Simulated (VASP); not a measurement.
Input of a VASP 6.6.1 run:

The input INCAR:

```
PREC     = Accurate       # precision mode
ENCUT    = 520            # plane-wave cutoff, eV
EDIFF    = 1E-6           # SCF threshold, eV
ISMEAR   = 0              # smearing method
SIGMA    = 0.05           # smearing width, eV
LREAL    = F              # projectors in reciprocal space
LASPH    = T              # aspherical terms in the spheres
NELM     = 80             # most SCF steps
ALGO     = Normal         # electronic algorithm
ISIF     = 2              # what is computed and relaxed
LWAVE    = F              # write WAVECAR
LCHARG   = F              # write CHGCAR
ISPIN    = 2              # spin polarisation
MAGMOM   = 0.5 0          # initial moments
LORBIT   = 11             # projections on sites
LMAXMIX  = 4              # l up to which the mixer works
METAGGA  = R2SCAN         # meta-GGA
LMIXTAU  = T            
NBANDS   = 19             # bands
```

KPOINTS

```
regular mesh
0
Gamma
  6 6 6
```

The input POSCAR:

```
PtS
1.0
    0.0000000000      2.8954083300      2.8954083300
    2.8954083300      0.0000000000      2.8954083300
    2.8954083300      2.8954083300      0.0000000000
Pt S
1 1
Direct
    0.0000000000      0.0000000000      0.0000000000
    0.2500000000      0.2500000000      0.2500000000
```

Potentials or basis: VASP PAW PBE potentials, release 64 (Pt, S).

The run is started by

```console
$ cat potpaw_PBE.64/Pt/POTCAR potpaw_PBE.64/S/POTCAR > POTCAR
$ mpirun -np 1 vasp_std > vasp.out
```

(1) Estimate the net moment.

(2) Predict the pressure.

(3) What does it give for the band gap on the k mesh?

Answers

(1) 0.00 μB per cell.

(2) -16.3 GPa.

(3) none (metal or under the smearing width).

Caveat: so large a pressure means that the cell lies far from this level's equilibrium, or that cutoff or potentials fall short; the potentials were made for another functional, which shifts forces and pressure.

Timing: the r2SCAN single point behind this (2 atoms in its input) took 70 s (wall time) on one MPI rank of Intel Xeon Platinum 8559C (Emerald Rapids). The host was shared, so the time is rough.
